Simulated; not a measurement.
Calculation for SbAs (rocksalt type): DFT, PBE, all-electron LAPW, scalar-relativistic. This run: rocksalt relaxed under pressure.

The cell comes from a relaxation on PAW files under the same functional, begun from a prototype that needn't be the stable phase.

Command: `dft run input.yaml --threads 1 --pin off --max-ram 3584MiB --backend cpu --events-out ev --progress --plain --runs-dir out` It took 2 min on 1 thread of Arm Neoverse V1, with other jobs on the host, peak memory 0.71 GiB.

```yaml
crystal:
  lattice:
    - [0.0, 2.4405683796, 2.4405683796]
    - [2.4405683796, 0.0, 2.4405683796]
    - [2.4405683796, 2.4405683796, 0.0]
  atoms:
    - { symbol: Sb, position: [0.0, 0.0, 0.0] }
    - { symbol: As, position: [0.5, 0.5, 0.5] }
kpoints:
  mp_grid: { grid: [15, 15, 15] }
scf:
  occupations: { method: fermi_dirac, width: 0.05 }
hamiltonian:
  xc: pbe
  pseudopotentials: { kind: all_electron, lapw: { basis_error: 0.0005 } }
output:
  forces: true
  stress: true
  eigenvalues: true
relax:
  f_tol: 0.005
  max_steps: 12
  cell: { p_target: 120.0, stress_tol: 0.06 }
```

Output:

```
The last accepted step is kept in <dir> (removed where the run ends without a failure and the disk answers)
LAPW: plane waves up to 10.095 Å⁻¹, error target 5.0e-4 eV per atom; small_component_spin mean_spin; As in spheres of 1.155 Å, 23 of its electrons in bands, Dirac shells []; Sb in spheres of 1.212 Å, 33 of its electrons in bands, Dirac shells [] (how accurate: hamiltonian.pseudopotentials.lapw.basis_error, Limitations)
Engine: dft
Pseudopotentials: kind: all_electron
Pseudopotential: Sb, LAPW, valence charge 33, lapw/all_electron/scalar/gaussian/Sb, Koelling and Harmon's equation, gaussian nucleus
Pseudopotential: As, LAPW, valence charge 23, lapw/all_electron/scalar/gaussian/As, Koelling and Harmon's equation, gaussian nucleus
Functional definition: PBE
  parameter kappa = 0.804
  parameter beta = 0.06672455060314922
  exchange = pbe_x(kappa = kappa, mu = beta*pi^2/3)
  correlation = pbe_c(beta = beta)
Crystal: 2 atoms, lattice volume = 29.074 Å³
Basis set: ecut = 388.2709008518593 eV, 531 PW (Γ), exchange–correlation at level 2
Bands: 34, of which v1, the nominal top of the filled ones, is band 28 counted from 1 (27 counted from 0)
Symmetry: 48 space group operations
Space group: Fm-3m (ITA 225), of the structure as read, at distance tolerance 3.1e-5 Å
k-points: 120 of 3375
Non-local potential: Sb, projectors of the file, none
Non-local potential: As, projectors of the file, none
Initial density: superposition of atomic densities (chi_scale 0.1, normalization cell, long waves kept (reshape's long-wave potential 0.00 eV rms))
Initial wavefunctions: plane waves of lowest kinetic energy (no species holds an atomic orbital)
Functional: x = pbe(κ = 0.804, μ = 0.2195149727645171), c = pbe(β = 0.06672455060314922)
iter 1 solved again at ethr=6.14e-4 eV; its pass at ethr=1.00e-1 eV (dr2=3.44e-1 eV) is discarded
SCF iter   1: F=—  HF=-237887.293065 eV  |F-HF|=—  |Δ(HF+E_count)|=         —  Δρ=3.36e-2  dr2=3.44e-1  ethr=6.14e-4  ⟨swp⟩=2.5  Hψ=25601  notcnv=0
preconditioner: auto → Kerker (q_TF=auto, 3.043 Å⁻¹)  [metal: Δε(μ)=0.047 eV  Ē_g=31.948 eV  σ=0.050 eV  W_gap=0.23  n_scr=14 (ndim 8)  ℏωp=37.7 eV  f_vac=0.000  D(μ)=0.88/eV (n_scr^D=8)]
SCF iter   2: F=—  HF=-237887.246496 eV  |F-HF|=—  |Δ(HF+E_count)|=   4.66e-2  Δρ=2.35e-2  dr2=1.80e-1  ethr=6.14e-4  ⟨swp⟩=2.0  Hψ=11965  notcnv=0
iter 3 solved again at ethr=3.16e-5 eV; its pass at ethr=3.21e-4 eV (dr2=1.77e-2 eV) is discarded
SCF iter   3: F=—  HF=-237887.215012 eV  |F-HF|=—  |Δ(HF+E_count)|=   3.15e-2  Δρ=6.82e-3  dr2=1.77e-2  ethr=3.16e-5  ⟨swp⟩=2.0  Hψ=19701  notcnv=0
SCF iter   4: F=—  HF=-237887.210773 eV  |F-HF|=—  |Δ(HF+E_count)|=   4.24e-3  Δρ=3.09e-3  dr2=3.67e-3  ethr=3.15e-5  ⟨swp⟩=2.0  Hψ=11258  notcnv=0
SCF iter   5: F=—  HF=-237887.209412 eV  |F-HF|=—  |Δ(HF+E_count)|=   1.36e-3  Δρ=1.07e-3  dr2=2.49e-4  ethr=6.55e-6  ⟨swp⟩=2.0  Hψ=11311  notcnv=0
SCF iter   6: F=—  HF=-237887.209330 eV  |F-HF|=—  |Δ(HF+E_count)|=   8.23e-5  Δρ=5.67e-4  dr2=6.93e-5  ethr=4.45e-7  ⟨swp⟩=2.1  Hψ=11305  notcnv=0
SCF iter   7: F=—  HF=-237887.209355 eV  |F-HF|=—  |Δ(HF+E_count)|=   2.48e-5  Δρ=1.88e-4  dr2=8.71e-6  ethr=1.24e-7  ⟨swp⟩=2.9  Hψ=11473  notcnv=0
SCF iter   8: F=—  HF=-237887.209358 eV  |F-HF|=—  |Δ(HF+E_count)|=   2.68e-6  Δρ=3.98e-5  dr2=6.88e-7  ethr=1.56e-8  ⟨swp⟩=3.0  Hψ=11664  notcnv=0
SCF iter   9: F=-237887.209357 eV  HF=-237887.209357 eV  |F-HF|=6.72e-9  |Δ(HF+E_count)|=   1.54e-7  Δρ=1.15e-5  dr2=4.14e-8  ethr=1.23e-9  ⟨swp⟩=2.0  Hψ=11294  notcnv=0
SCF 1 converged in 9 iterations: F = -237887.209357 eV  dr2 = 4.14e-8
relax step   1: F+E_penalty+E_count = -237887.20935747 eV  Δ(F+E_penalty+E_count) = +0.000e0 eV  max|allowed force component| = 1.101e-30 eV/Å  Δτ_max = 0.0000 Å  P = +119.864 GPa  Ω = 29.074 Å³  (9 SCF iters, accepted)
Crystal: 2 atoms, lattice volume = 29.052 Å³
Basis set: ecut = 388.4615093393685 eV, 531 PW (Γ), exchange–correlation at level 2
Initial density: handed on by an earlier stage of this run
Initial wavefunctions: those handed on with the density
iter 1 solved again at ethr=3.66e-10 eV; its pass at ethr=1.00e-1 eV (dr2=2.05e-7 eV) is discarded
SCF iter   1: F=—  HF=-237887.193327 eV  |F-HF|=—  |Δ(HF+E_count)|=         —  Δρ=9.06e-6  dr2=1.24e-8  ethr=3.66e-10  ⟨swp⟩=4.9  Hψ=21742  notcnv=0
preconditioner: auto → Kerker (q_TF=auto, 3.044 Å⁻¹)  [metal: Δε(μ)=0.035 eV  Ē_g=31.980 eV  σ=0.050 eV  W_gap=0.17  n_scr=14 (ndim 8)  ℏωp=37.7 eV  f_vac=0.002  D(μ)=0.99/eV (n_scr^D=8)]
SCF iter   2: F=-237887.193327 eV  HF=-237887.193327 eV  |F-HF|=1.22e-9  |Δ(HF+E_count)|=   3.46e-9  Δρ=6.34e-6  dr2=8.28e-9  ethr=2.22e-11  ⟨swp⟩=2.0  Hψ=11293  notcnv=0
SCF 2 converged in 2 iterations: F = -237887.193327 eV  dr2 = 8.28e-9
relax step   2: F+E_penalty+E_count = -237887.19332651 eV  Δ(F+E_penalty+E_count) = +1.603e-2 eV  max|allowed force component| = 8.152e-30 eV/Å  Δτ_max = 0.0000 Å  P = +120.221 GPa  Ω = 29.052 Å³  (2 SCF iters, rejected (line search))
Crystal: 2 atoms, lattice volume = 29.066 Å³
Basis set: ecut = 388.34360906554286 eV, 531 PW (Γ), exchange–correlation at level 2
iter 1 solved again at ethr=2.29e-10 eV; its pass at ethr=1.00e-1 eV (dr2=1.28e-7 eV) is discarded
SCF iter   1: F=—  HF=-237887.203246 eV  |F-HF|=—  |Δ(HF+E_count)|=         —  Δρ=6.44e-6  dr2=1.15e-8  ethr=2.29e-10  ⟨swp⟩=4.8  Hψ=21287  notcnv=0
[... lines left out ...]
SCF iter   2: F=-237887.203246 eV  HF=-237887.203246 eV  |F-HF|=2.21e-9  |Δ(HF+E_count)|=   1.66e-9  Δρ=4.40e-6  dr2=5.92e-9  ethr=2.05e-11  ⟨swp⟩=2.0  Hψ=11294  notcnv=0
SCF 3 converged in 2 iterations: F = -237887.203246 eV  dr2 = 5.92e-9
relax step   3: F+E_penalty+E_count = -237887.20324573 eV  Δ(F+E_penalty+E_count) = +6.112e-3 eV  max|allowed force component| = 4.355e-31 eV/Å  Δτ_max = 0.0000 Å  P = +120.000 GPa  Ω = 29.066 Å³  (2 SCF iters, accepted)
iter 1 solved again at ethr=1.00e-11 eV; its pass at ethr=1.00e-1 eV (dr2=5.62e-9 eV) is discarded
SCF iter   1: F=—  HF=-237887.203246 eV  |F-HF|=—  |Δ(HF+E_count)|=         —  Δρ=4.38e-6  dr2=5.59e-9  ethr=1.32e-11 (applied; sched 1.00e-11)  ⟨swp⟩=2.1  Hψ=18995  notcnv=0  reapply=1
preconditioner: auto → Kerker (q_TF=auto, 3.043 Å⁻¹)  [metal: Δε(μ)=0.035 eV  Ē_g=31.976 eV  σ=0.050 eV  W_gap=0.17  n_scr=14 (ndim 8)  ℏωp=37.7 eV  f_vac=0.002  D(μ)=0.99/eV (n_scr^D=8)]
SCF iter   2: F=-237887.203246 eV  HF=-237887.203246 eV  |F-HF|=1.05e-9  |Δ(HF+E_count)|=  2.33e-10  Δρ=3.02e-6  dr2=2.88e-9  ethr=1.04e-11 (applied; sched 9.99e-12)  ⟨swp⟩=2.0  Hψ=11294  notcnv=0
SCF 4 converged in 2 iterations: F = -237887.203246 eV  dr2 = 2.88e-9
relax step   4: F+E_penalty+E_count = -237887.20324574 eV  Δ(F+E_penalty+E_count) = -6.316e-9 eV  max|allowed force component| = 7.724e-31 eV/Å  Δτ_max = 0.0000 Å  P = +120.000 GPa  Ω = 29.066 Å³  stress off target by 2.61e-5 GPa  SCF on the basis re-selected at this cell (its energy is not comparable with the rows above)  (2 SCF iters)
basis re-selected at this cell: Δ(F+E_penalty+E_count) = -6.316e-9 eV, ΔP = +0.000 GPa vs the last step (what re-selecting the basis moved, after the strain that the cell walked since its last selection, with what the two solves' SCF thresholds leave and, on support functions, any second-order correction that the steps lacked; it is no measure of the basis error at this ecutwfc). This SCF's stress stands 2.61e-5 GPa from its target on what of the cell is left free (relax.cell.stress_tol is 6.00e-2 GPa) and its largest allowed force component is 7.72e-31 eV/Å (relax.f_tol is 5.00e-3 eV/Å): within both
SCF converged after 2 iterations
Free energy (F): -237887.203246 eV
Harris-Foulkes:  -237887.203246 eV  (|F-HF|=1.05e-9)
Internal energy: -237887.195428 eV  (E = F + TS)
E sigma→0 (E₀):  -237887.199337 eV
Entropy (-TS):   -0.007817 eV (-3.909 meV/atom)
Fermi energy:    25.186123 eV
--- Per-component energies (eV) ---
  E_band       = -6501.402322
  E_kinetic    = 248826.914998
  E_xc         = -6938.505988
  E_electrostatic = -479775.604438  (all electrons and nuclei)
  E_smearing   = -0.007817  (= −TS)
  E_closure    = 0.000000  (closes the sum)
  E_atoms      = -237883.323395  (free atoms, spherical and without spin; not in F)
  Σ components = -237887.203246   (vs F -237887.203246, Δ=0.00e0)
  Basis errors (estimates in eV, not in F): energy 1.8e-4 per atom: plane waves 1.6e-4 (8.8e-5 summed), levels above the bands 3.2e-54, relativity 1.7e-8, radial functions 2.0e-5, core shells 2.1e-8; eigenvalues (radial functions only) 3.5e-7; not estimated: angular momenta, meshes, grids; target (lapw.basis_error) 5.0e-4; muffin-tin radii As 1.155 Å, Sb 1.212 Å
--- Forces (eV/Å), atoms counted from 1 ---
  atom   1  Sb    -0.00000000     0.00000000     0.00000000
  atom   2  As     0.00000000    -0.00000000     0.00000000
  max |Σ_I F_I| component: 1.35e-30 eV/Å
--- Stress (GPa, compression-positive) ---
      119.999974      -0.000000      -0.000000
       -0.000000     119.999974      -0.000000
       -0.000000      -0.000000     119.999974
  P = ⅓ Tr σ = 120.0000 GPa (1200.000 kbar)
--- Band table (eV; the first three rows and the last of 120) ---
  k-point 0: bands = ["-486.6775", "-486.6775", "-486.6775", "-486.6727", "-486.6727", "-161.4330", "-120.2673", "-104.8160", "-104.8160", "-104.8160", "-73.2744", "-73.2744", "-73.2744", "-11.9671", "-11.9671", "-11.9201", "-11.9201", "-11.9201", "-5.2697", "-5.2697", "-5.2577", "-5.2577", "-5.2577", "5.5449", "21.8618", "21.8618", "21.8618", "24.8204", "29.4808", "29.4808", "29.4808", "30.6420", "30.6420", "30.6420"]
  k-point 1: bands = ["-486.6775", "-486.6775", "-486.6775", "-486.6727", "-486.6727", "-161.4330", "-120.2673", "-104.8160", "-104.8160", "-104.8160", "-73.2745", "-73.2744", "-73.2744", "-11.9662", "-11.9662", "-11.9198", "-11.9196", "-11.9196", "-5.2724", "-5.2724", "-5.2577", "-5.2559", "-5.2559", "5.6308", "20.9882", "21.8619", "21.8619", "25.4335", "29.0342", "29.5236", "29.5236", "30.1332", "30.1332", "30.4874"]
  k-point 2: bands = ["-486.6775", "-486.6775", "-486.6775", "-486.6727", "-486.6727", "-161.4330", "-120.2673", "-104.8160", "-104.8160", "-104.8160", "-73.2746", "-73.2745", "-73.2745", "-11.9636", "-11.9636", "-11.9190", "-11.9182", "-11.9182", "-5.2810", "-5.2810", "-5.2578", "-5.2499", "-5.2499", "5.8885", "19.3435", "21.8721", "21.8721", "26.0814", "28.7081", "28.7081", "28.8768", "30.1208", "30.2490", "30.2490"]
  k-point 119: bands = ["-486.6775", "-486.6775", "-486.6775", "-486.6727", "-486.6727", "-161.4330", "-120.2673", "-104.8161", "-104.8160", "-104.8160", "-73.2752", "-73.2751", "-73.2749", "-11.9583", "-11.9486", "-11.9144", "-11.9120", "-11.9025", "-5.3754", "-5.2932", "-5.2444", "-5.2327", "-5.1771", "11.8168", "13.3821", "15.2729", "15.9449", "25.1761", "26.7791", "29.4840", "30.3705", "36.1277", "36.7404", "39.4855"]
--- Relaxed structure (3 steps of the walk, 2 accepted, 1 SCFs on fresh bases) ---
  F+E_penalty+E_count = -237887.20324574 eV   max|allowed force component| = 7.724e-31 eV/Å   (the final SCF, on the basis selected at the relaxed cell)
  cell:  # Å, volume = 29.0657 Å³
    - [-1.019074406579118e-33, 2.4403398993705148, 2.4403398993705148]
    - [2.4403398993705148, -8.152595252632945e-34, 2.4403398993705148]
    - [2.4403398993705148, 2.4403398993705148, 2.038148813158236e-34]
  atoms:
    - { symbol: Sb, position: [1.1827514897872567e-48, -1.2002737340804013e-48, -1.2294774745689754e-48] }
    - { symbol: As, position: [0.5, 0.5, 0.5] }
```

Next run (CsCl relaxed under pressure), as changes to the input before:

```diff
   lattice:
-    - [0.0, 2.4405683796, 2.4405683796]
-    - [2.4405683796, 0.0, 2.4405683796]
-    - [2.4405683796, 2.4405683796, 0.0]
+    - [3.0023633804, 0.0, 0.0]
+    - [0.0, 3.0023633804, 0.0]
+    - [0.0, 0.0, 3.0023633804]
   atoms:
```

Results part of the output:

```
basis re-selected at this cell: Δ(F+E_penalty+E_count) = -5.646e-9 eV, ΔP = -0.000 GPa vs the last step (what re-selecting the basis moved, after the strain that the cell walked since its last selection, with what the two solves' SCF thresholds leave and, on support functions, any second-order correction that the steps lacked; it is no measure of the basis error at this ecutwfc). This SCF's stress stands 4.18e-2 GPa from its target on what of the cell is left free (relax.cell.stress_tol is 6.00e-2 GPa) and its largest allowed force component is 2.97e-30 eV/Å (relax.f_tol is 5.00e-3 eV/Å): within both
SCF converged after 2 iterations
Free energy (F): -237887.137730 eV
Harris-Foulkes:  -237887.137730 eV  (|F-HF|=3.55e-9)
Internal energy: -237887.131632 eV  (E = F + TS)
E sigma→0 (E₀):  -237887.134681 eV
Entropy (-TS):   -0.006098 eV (-3.049 meV/atom)
Fermi energy:    26.746549 eV
--- Per-component energies (eV) ---
  E_band       = -1542.025285
  E_kinetic    = 248822.249748
  E_xc         = -6938.529905
  E_electrostatic = -479770.851476  (all electrons and nuclei)
  E_smearing   = -0.006098  (= −TS)
  E_closure    = 0.000000  (closes the sum)
  E_atoms      = -237883.323395  (free atoms, spherical and without spin; not in F)
  Σ components = -237887.137730   (vs F -237887.137730, Δ=0.00e0)
  Basis errors (estimates in eV, not in F): energy 1.4e-4 per atom: plane waves 1.3e-4 (6.8e-5 summed), levels above the bands 2.3e-81, relativity 2.3e-8, radial functions 1.5e-5, core shells 1.7e-7; eigenvalues (radial functions only) 2.4e-6; not estimated: angular momenta, meshes, grids; target (lapw.basis_error) 5.0e-4; muffin-tin radii As 1.228 Å, Sb 1.294 Å
--- Forces (eV/Å), atoms counted from 1 ---
  atom   1  Sb    -0.00000000     0.00000000    -0.00000000
  atom   2  As     0.00000000     0.00000000     0.00000000
  max |Σ_I F_I| component: 4.04e-30 eV/Å
--- Stress (GPa, compression-positive) ---
      119.958220       0.000000       0.000000
        0.000000     119.958220       0.000000
        0.000000       0.000000     119.958220
  P = ⅓ Tr σ = 119.9582 GPa (1199.582 kbar)
--- Band table (eV; the first three rows and the last of 120) ---
  k-point 0: bands = ["-159.2883", "-118.4276", "-102.6704", "-102.6704", "-102.6704", "-71.4303", "-71.4303", "-71.4303", "-9.7923", "-9.7923", "-9.7636", "-9.7636", "-9.7636", "-3.5821", "-3.5821", "-3.3171", "-3.3171", "-3.3171", "7.0331", "22.9747", "22.9747", "22.9747", "23.9894", "28.6435", "28.6435", "38.1545", "38.1545", "38.1545"]
  k-point 1: bands = ["-159.2883", "-118.4276", "-102.6704", "-102.6704", "-102.6704", "-71.4305", "-71.4303", "-71.4303", "-9.7921", "-9.7905", "-9.7640", "-9.7640", "-9.7633", "-3.5817", "-3.5723", "-3.3212", "-3.3212", "-3.3170", "7.1112", "21.7636", "23.0641", "23.0641", "24.7509", "28.6970", "29.2654", "37.5621", "37.5621", "37.6743"]
  k-point 2: bands = ["-159.2883", "-118.4276", "-102.6704", "-102.6704", "-102.6704", "-71.4312", "-71.4303", "-71.4303", "-9.7915", "-9.7853", "-9.7651", "-9.7651", "-9.7627", "-3.5805", "-3.5447", "-3.3328", "-3.3328", "-3.3170", "7.3456", "20.0091", "23.3306", "23.3306", "25.4058", "28.8572", "30.8707", "36.1595", "36.1595", "36.5493"]
  k-point 119: bands = ["-159.2883", "-118.4269", "-102.6706", "-102.6706", "-102.6706", "-71.4348", "-71.4348", "-71.4348", "-9.7877", "-9.7874", "-9.7874", "-9.7277", "-9.7277", "-3.5130", "-3.5126", "-3.5126", "-3.2045", "-3.2045", "16.7788", "19.5317", "20.6100", "20.6100", "20.9046", "21.8519", "21.8519", "22.7853", "48.0817", "48.0817"]
--- Relaxed structure (1 steps of the walk, 1 accepted, 1 SCFs on fresh bases) ---
  F+E_penalty+E_count = -237887.13772958 eV   max|allowed force component| = 2.975e-30 eV/Å   (the final SCF, on the basis selected at the relaxed cell)
  cell:  # Å, volume = 27.0639 Å³
    - [3.0023633804, 0.0, 0.0]
    - [0.0, 3.0023633804, 0.0]
    - [0.0, 0.0, 3.0023633804]
  atoms:
    - { symbol: Sb, position: [0.0, 0.0, 0.0] }
    - { symbol: As, position: [0.5, 0.5, 0.5] }
```

Next run (zincblende relaxed under pressure), as changes to the input before:

```diff
   lattice:
-    - [3.0023633804, 0.0, 0.0]
-    - [0.0, 3.0023633804, 0.0]
-    - [0.0, 0.0, 3.0023633804]
+    - [0.0, 2.568470216, 2.568470216]
+    - [2.568470216, 0.0, 2.568470216]
+    - [2.568470216, 2.568470216, 0.0]
   atoms:
-    - { symbol: As, position: [0.5, 0.5, 0.5] }
+    - { symbol: As, position: [0.25, 0.25, 0.25] }
 kpoints:
-  mp_grid: { grid: [15, 15, 15] }
+  mp_grid: { grid: [13, 13, 13] }
 scf:
```

Command: `dft run input.yaml --threads 1 --pin off --max-ram 3584MiB --backend cpu --events-out ev --progress --plain --runs-dir out` It took 4.2 min on 1 thread of Arm Neoverse V1, on a shared host, peak memory 0.59 GiB.

Results part of the output:

```
basis re-selected at this cell: Δ(F+E_penalty+E_count) = -2.823e-9 eV, ΔP = +0.000 GPa vs the last step (what re-selecting the basis moved, after the strain that the cell walked since its last selection, with what the two solves' SCF thresholds leave and, on support functions, any second-order correction that the steps lacked; it is no measure of the basis error at this ecutwfc). This SCF's stress stands 1.39e-4 GPa from its target on what of the cell is left free (relax.cell.stress_tol is 6.00e-2 GPa) and its largest allowed force component is 4.22e-17 eV/Å (relax.f_tol is 5.00e-3 eV/Å): within both
SCF converged after 2 iterations
Free energy (F): -237884.330349 eV
Harris-Foulkes:  -237884.330349 eV  (|F-HF|=7.15e-8)
Internal energy: -237884.323284 eV  (E = F + TS)
E sigma→0 (E₀):  -237884.326817 eV
Entropy (-TS):   -0.007065 eV (-3.533 meV/atom)
Fermi energy:    21.485866 eV
--- Per-component energies (eV) ---
  E_band       = -6745.845494
  E_kinetic    = 248835.230998
  E_xc         = -6937.802313
  E_electrostatic = -479781.751969  (all electrons and nuclei)
  E_smearing   = -0.007065  (= −TS)
  E_closure    = 0.000000  (closes the sum)
  E_atoms      = -237883.323395  (free atoms, spherical and without spin; not in F)
  Σ components = -237884.330349   (vs F -237884.330349, Δ=0.00e0)
[... lines left out ...]
        0.000000     120.000139       0.000000
        0.000000       0.000000     120.000139
  P = ⅓ Tr σ = 120.0001 GPa (1200.001 kbar)
--- Band table (eV; the first three rows and the last of 84) ---
  k-point 0: bands = ["-491.0537", "-491.0537", "-491.0520", "-491.0520", "-491.0520", "-165.8957", "-124.6946", "-109.2825", "-109.2825", "-109.2825", "-77.7100", "-77.7100", "-77.7100", "-16.4474", "-16.4474", "-16.4474", "-16.3984", "-16.3984", "-9.8007", "-9.8007", "-9.8007", "-9.6513", "-9.6513", "2.0665", "18.0003", "18.0003", "18.0003", "20.3468", "21.2878", "21.2878", "21.2878", "26.6014", "29.2353", "29.2353"]
  k-point 1: bands = ["-491.0537", "-491.0537", "-491.0520", "-491.0520", "-491.0520", "-165.8957", "-124.6946", "-109.2825", "-109.2825", "-109.2825", "-77.7100", "-77.7100", "-77.7100", "-16.4476", "-16.4476", "-16.4474", "-16.3980", "-16.3980", "-9.8019", "-9.7983", "-9.7983", "-9.6516", "-9.6516", "2.1632", "16.8368", "17.8038", "17.8038", "20.6444", "21.5379", "21.5379", "21.9104", "27.0792", "28.3793", "28.3793"]
  k-point 2: bands = ["-491.0537", "-491.0537", "-491.0520", "-491.0520", "-491.0520", "-165.8957", "-124.6946", "-109.2825", "-109.2825", "-109.2825", "-77.7101", "-77.7100", "-77.7100", "-16.4481", "-16.4481", "-16.4473", "-16.3971", "-16.3971", "-9.8051", "-9.7917", "-9.7917", "-9.6524", "-9.6524", "2.4508", "14.9357", "17.3687", "17.3687", "20.4315", "22.0792", "22.0792", "23.4300", "27.6607", "27.6607", "27.8384"]
  k-point 83: bands = ["-491.0537", "-491.0537", "-491.0520", "-491.0520", "-491.0520", "-165.8957", "-124.6946", "-109.2825", "-109.2825", "-109.2825", "-77.7103", "-77.7102", "-77.7101", "-16.4568", "-16.4507", "-16.4411", "-16.3930", "-16.3889", "-9.8452", "-9.7419", "-9.7264", "-9.6669", "-9.6541", "6.6748", "8.4245", "12.4832", "13.0847", "22.7297", "23.5134", "23.6991", "25.2764", "30.8642", "32.1611", "33.2885"]
--- Relaxed structure (3 steps of the walk, 2 accepted, 1 SCFs on fresh bases) ---
  F+E_penalty+E_count = -237884.33034937 eV   max|allowed force component| = 4.221e-17 eV/Å   (the final SCF, on the basis selected at the relaxed cell)
  cell:  # Å, volume = 33.8740 Å³
    - [4.993464592237678e-33, 2.5681016176697744, 2.5681016176697744]
    - [2.5681016176697744, 1.304415240421271e-32, 2.5681016176697744]
    - [2.5681016176697744, 2.5681016176697744, 1.1515540794344033e-32]
  atoms:
    - { symbol: Sb, position: [-1.5309139834661046e-33, 1.6308920395291973e-33, 9.68537418111209e-34] }
    - { symbol: As, position: [0.25, 0.25, 0.25] }
```

Spin–orbit coupling is left out, which matters for the heavy atoms.
